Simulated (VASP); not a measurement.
# BaHf2O3 (P6mm) in VASP: reference runs

Aim: a first look at BaHf2O3 with PBE, on the cell as given.

Everything below comes from runs of VASP 6.6.1. Logs are shortened: lines on timing, memory, paths and dates and some standing lists are left out, and cuts for length are marked.

**1. Starting point**

It takes space group P6mm (No. 183, hexagonal). Conventional cell: a = 5.476 Å, b = 5.476 Å, c = 4.045 Å, α = 90.00°, β = 90.00°, γ = 120.00°. Around Ba (site symmetry 6mm) lie 6 O at 2.85 Å. Hf (site symmetry 3m) has 6 O at 2.56 to 2.57 Å as nearest neighbours. O (site symmetry 2mm) has 4 Hf at 2.56 to 2.57 Å and 4 O at 2.74 Å and 2 Ba at 2.85 Å as nearest neighbours.

The cell was built by a generator and needn't be a form met in nature.

**2. Single point, PBE**

File INCAR:

```
PREC = Accurate
ENCUT = 520
EDIFF = 1E-7
ISMEAR = -1
SIGMA = 0.05
LREAL = F
LASPH = T
NELM = 80
ALGO = Normal
ISIF = 2
LWAVE = F
LCHARG = T
GGA = PE
LELF = T
LVHAR = T
NBANDS = 33
```

File KPOINTS:

```
regular mesh
0
Gamma
  6 6 7
```

File POSCAR:

```
BaHf2O3
1.0
    5.4760776500      0.0000000000      0.0000000000
   -2.7380388300      4.7424223600      0.0000000000
    0.0000000000      0.0000000000      4.0445302500
Ba Hf O
1 2 3
Direct
    0.0000000000      0.0000000000      0.1926302600
    0.6666666700      0.3333333300      0.4961477200
    0.3333333300      0.6666666700      0.4961477200
    0.0000000000      0.5000000000      0.9950230700
    0.5000000000      0.0000000000      0.9950230700
    0.5000000000      0.5000000000      0.9950230700
```

Potentials or basis: VASP PAW PBE potentials, release 64 (Ba_sv, Hf_pv, O).

Launch:

```console
$ cat potpaw_PBE.64/Ba_sv/POTCAR potpaw_PBE.64/Hf_pv/POTCAR potpaw_PBE.64/O/POTCAR > POTCAR
$ mpirun -np 1 vasp_std > vasp.out
```

OUTCAR:

```text
PREC = Accurate
   ENCUT = 520
   EDIFF = 1E-7
   ISMEAR = -1
   LREAL = F
   LASPH = T
   NELM = 80
   ISIF = 2
   GGA = PE

 ion  position               nearest neighbor table
   1  0.000  0.000  0.193-   6 2.85   6 2.85   5 2.85   5 2.85   4 2.85   4 2.85   2 3.39   3 3.39
                             2 3.39   3 3.39   3 3.39   2 3.39   3 4.23   2 4.23   3 4.23   2 4.23
   2  0.667  0.333  0.496-   4 2.56   5 2.56   6 2.56   4 2.57   5 2.57   6 2.57   3 3.16   3 3.16
                             3 3.16   1 3.39   1 3.39   1 3.39   1 4.23   1 4.23   1 4.23
   3  0.333  0.667  0.496-   4 2.56   5 2.56   6 2.56   4 2.57   5 2.57   6 2.57   2 3.16   2 3.16
                             2 3.16   1 3.39   1 3.39   1 3.39   1 4.23   1 4.23   1 4.23
   4  0.000  0.500  0.995-   2 2.56   3 2.56   2 2.57   3 2.57   1 2.85   1 2.85
   5  0.500  0.000  0.995-   2 2.56   3 2.56   2 2.57   3 2.57   1 2.85   1 2.85
   6  0.500  0.500  0.995-   2 2.56   3 2.56   2 2.57   3 2.57   1 2.85   1 2.85

  LATTYP: Found a hexagonal cell.
 ALAT       =     5.4760776500
 C/A-ratio  =     0.7385816105

  Lattice vectors:

 A1 = (   5.4760776500,   0.0000000000,   0.0000000000)
 A2 = (  -2.7380388300,   4.7424223600,   0.0000000000)
 A3 = (   0.0000000000,   0.0000000000,   4.0445302500)

Analysis of symmetry for initial positions (statically):
=====================================================================
 Subroutine PRICEL returns:
 Original cell was already a primitive cell.

 Routine SETGRP: Setting up the symmetry group for a
 hexagonal supercell.

 Subroutine GETGRP returns: Found 12 space group operations
 (whereof 12 operations were pure point group operations)
 out of a pool of 24 trial point group operations.

The static configuration has the point symmetry C_6v.

Analysis of symmetry for dynamics (positions and initial velocities):
=====================================================================
 Subroutine PRICEL returns:
 Original cell was already a primitive cell.

 Routine SETGRP: Setting up the symmetry group for a
 hexagonal supercell.

 Subroutine GETGRP returns: Found 12 space group operations
 (whereof 12 operations were pure point group operations)
 out of a pool of 24 trial point group operations.

The dynamic configuration has the point symmetry C_6v.

 Subroutine INISYM returns: Found 12 space group operations
[... 100 lines left out ...]
   LNONCOLLINEAR =      F non collinear calculations
   LSORBIT =      F    spin-orbit coupling
   LASPH  =      T    aspherical Exc in radial PAW
   ENCUT  =  520.0 eV  38.22 Ry    6.18 a.u.  10.18 10.18  7.52*2*pi/ulx,y,z
   NELM   =     80;   NELMIN=  2; NELMDL= -5     # of ELM steps
   EDIFF  = 0.1E-06   stopping-criterion for ELM
   LREAL  =      F    real-space projection
   EDIFFG = 0.1E-05   stopping-criterion for IOM
   NSW    =      0    number of steps for IOM
   IBRION =     -1    ionic relax: 0-MD 1-quasi-New 2-CG
   NFREE  =      0    steps in history (QN), initial steepest desc. (CG)
   ISIF   =      2    stress and relaxation
   ISYM   =      2    0-nonsym 1-usesym 2-fastsym
   POTIM  = 0.5000    time-step for ionic-motion
   TEBEG  =    0.0;   TEEND  =   0.0 temperature during run
   PSTRESS=    0.0 pullay stress
   NELECT =      48.0000    total number of electrons
   NUPDOWN=      -1.0000    fix difference up-down
   EMIN   =  10.00;   EMAX   =-10.00  energy-range for DOS
   EFERMI =   0.00;   METHOD = LEGACY
   ISMEAR =    -1;   SIGMA  =   0.05  broadening in eV -4-tet -1-fermi 0-gaus
   EFERMI_NEDOS =   21; number of points for ismear=-14 and -15
   IALGO  =     38    algorithm
   IMIX   =      4    mixing-type and parameters
     AMIX     =   0.40;   BMIX     =  1.00
     AMIX_MAG =   1.60;   BMIX_MAG =  1.00
  volume/ion in A,a.u.               =      17.51       118.14
  Fermi-wavevector in a.u.,A,eV,Ry     =   1.260983  2.382913 21.634330  1.590078
  Thomas-Fermi vector in A             =   2.394465
   LORBIT       =      0    0 simple, 1 ext, 2 COOP (PROOUT), +10 PAW based schemes
   GGA     = PE    functional components
   LHFCALC =     F    Hartree Fock is set to
   AEXX    =    0.0000 exact exchange contribution
   IVDW    =     0    specifies the selected vdW correction
   LEPSILON=     F    determine dielectric tensor
   LRPA    =     F    only Hartree local field effects (RPA)
 non-spin polarized calculation
  energy-cutoff  :      520.00
  volume of cell :      105.04
 maximum number of plane-waves:      2853
 NGX is ok and might be reduce to    42
   NGX = 21   NGY = 21   NGZ = 15

 number of electron      47.9999989 magnetization

 Free energy of the ion-electron system (eV)
  ---------------------------------------------------
  ext. energy  EPLUGINS =         0.00000000
  ---------------------------------------------------
  free energy    TOTEN  =       -45.00798634 eV

  energy without entropy =      -44.94286874  energy(sigma->0) =      -44.97542754

 E-fermi :   4.0502     XC(G=0): -10.5982

 val. band max:        4.0488910061   @ k =   0.1667   0.1667   0.4286
 cond. band min:       4.0533687917   @ k =   0.1667   0.1667   0.1429
 fundamental gap:      0.0044777855
 Fermi energy:         4.0502271780

 k-point     1 :       0.0000    0.0000    0.0000
  band No.  band energies     occupation
      1     -27.7535      2.00000
      2     -27.7535      2.00000
      3     -27.5354      2.00000
      4     -27.4730      2.00000
      5     -27.4730      2.00000
      6     -27.4628      2.00000
[... 853 lines left out ...]
     32       7.8088      0.00000
     33       8.3268      0.00000

 [... further k-points ...]
[... 5 lines left out ...]
  --------------------------------------------------------------------------------------
  -------------------------------------------------------------------------------------
  Total        1.3393837      1.3393837    -30.2961356     -0.0000000      0.0000000      0.0000000
  in kB       20.4304381     20.4304381   -462.1254677     -0.0000000      0.0000000      0.0000000
  external PRESSURE =    -140.4215305 kB  Pullay stress =       0.0000000 kB

 VOLUME and BASIS-vectors are now :
 -----------------------------------------------------------------------------
  energy-cutoff  :      520.00
  volume of cell :      105.04
      direct lattice vectors                 reciprocal lattice vectors
     5.476077650  0.000000000  0.000000000     0.182612458  0.105431352  0.000000000
    -2.738038830  4.742422360  0.000000000     0.000000000  0.210862704  0.000000000
     0.000000000  0.000000000  4.044530250     0.000000000  0.000000000  0.247247502

 POSITION                                       TOTAL-FORCE (eV/Angst)
 -----------------------------------------------------------------------------------
      0.00000      0.00000      0.77910         0.000000      0.000000     -2.418484
      2.73804      1.58081      2.00668        -0.000000      0.000000      0.854185
     -0.00000      3.16161      2.00668         0.000000     -0.000000      0.854185
     -1.36902      2.37121      4.02440         0.000000      0.000000      0.236705
      2.73804      0.00000      4.02440         0.000000      0.000000      0.236705
      1.36902      2.37121      4.02440         0.000000      0.000000      0.236705
 -----------------------------------------------------------------------------------
    total drift:                               -0.000000     -0.000000     -0.001034

  FREE ENERGIE OF THE ION-ELECTRON SYSTEM (eV)
  ---------------------------------------------------
  free  energy   TOTEN  =       -45.0079863369 eV

  energy  without entropy=      -44.9428687360  energy(sigma->0) =      -44.97542754
```

OSZICAR:

```text
N       E                     dE             d eps       ncg     rms          rms(c)
DAV:   1     0.262653656939E+03    0.26265E+03   -0.25193E+04  1848   0.138E+03
DAV:   2    -0.352927046516E+02   -0.29795E+03   -0.28450E+03  2365   0.327E+02
DAV:   3    -0.538948476575E+02   -0.18602E+02   -0.18226E+02  2529   0.703E+01
DAV:   4    -0.543415450454E+02   -0.44670E+00   -0.44527E+00  2584   0.974E+00
DAV:   5    -0.543528084623E+02   -0.11263E-01   -0.11260E-01  2533   0.123E+00    0.298E+01
DAV:   6    -0.461211211848E+02    0.82317E+01   -0.50413E+01  2201   0.293E+01    0.323E+01
DAV:   7    -0.452153532660E+02    0.90577E+00   -0.62947E+00  2313   0.119E+01    0.230E+01
DAV:   8    -0.452914887039E+02   -0.76135E-01   -0.21820E+00  2557   0.700E+00    0.488E+00
DAV:   9    -0.450196064997E+02    0.27188E+00   -0.12670E+00  2329   0.449E+00    0.117E+00
DAV:  10    -0.450077156891E+02    0.11891E-01   -0.10789E-01  2520   0.138E+00    0.352E-01
DAV:  11    -0.450084913753E+02   -0.77569E-03   -0.65968E-03  2377   0.332E-01    0.190E-01
DAV:  12    -0.450081261843E+02    0.36519E-03   -0.45562E-03  2408   0.271E-01    0.165E-01
DAV:  13    -0.450080025151E+02    0.12367E-03   -0.41727E-04  2327   0.894E-02    0.717E-02
DAV:  14    -0.450079960792E+02    0.64359E-05   -0.36341E-05  2652   0.248E-02    0.305E-02
DAV:  15    -0.450079873554E+02    0.87238E-05   -0.76241E-05  2334   0.358E-02    0.252E-02
DAV:  16    -0.450079863319E+02    0.10235E-05   -0.63766E-06  2245   0.117E-02    0.157E-02
DAV:  17    -0.450079863815E+02   -0.49617E-07   -0.10722E-06  2606   0.440E-03    0.685E-04
DAV:  18    -0.450079863369E+02    0.44605E-07   -0.53221E-08  1296   0.121E-03
   1 F= -.45007986E+02 E0= -.44975428E+02  d E =-.651176E-01
```

It took 2.2 min on 1 thread of Intel Xeon Platinum 8488C (Sapphire Rapids), shared host; peak memory 0.27 GiB.

What came out:

* Free energy: -45.0080 eV
* Pressure: -14.0 GPa
* Largest force: 2.418 eV/Å
* Band gap on the k mesh: none (metal or under the smearing width)

Forces in eV/Å, atoms in the order of the input:
```
Ba   0.000  0.000 -2.418
Hf   0.000  0.000  0.854
Hf   0.000  0.000  0.854
O    0.000  0.000  0.237
O    0.000  0.000  0.237
O    0.000  0.000  0.237
```

Stress tensor (GPa, compression positive):
```
  2.04   0.00   0.00
  0.00   2.04   0.00
  0.00   0.00 -46.21
```

Levels at points of the mesh, in eV from the Fermi level:
| k point | band 22 | band 23 | band 24 | band 25 | band 26 | band 27 |
| --- | --- | --- | --- | --- | --- | --- |
| (0.00, 0.00, 0.00) | -1.07 | -1.07 | 0.75 | 0.75 | 0.90 | 0.90 |
| (0.50, 0.00, 0.00) | -1.53 | -1.17 | -0.87 | 0.21 | 0.24 | 2.23 |

Caveat: forces of over 1 eV/Å show positions far from the minimum, so gaps and moduli don't describe the material at rest.
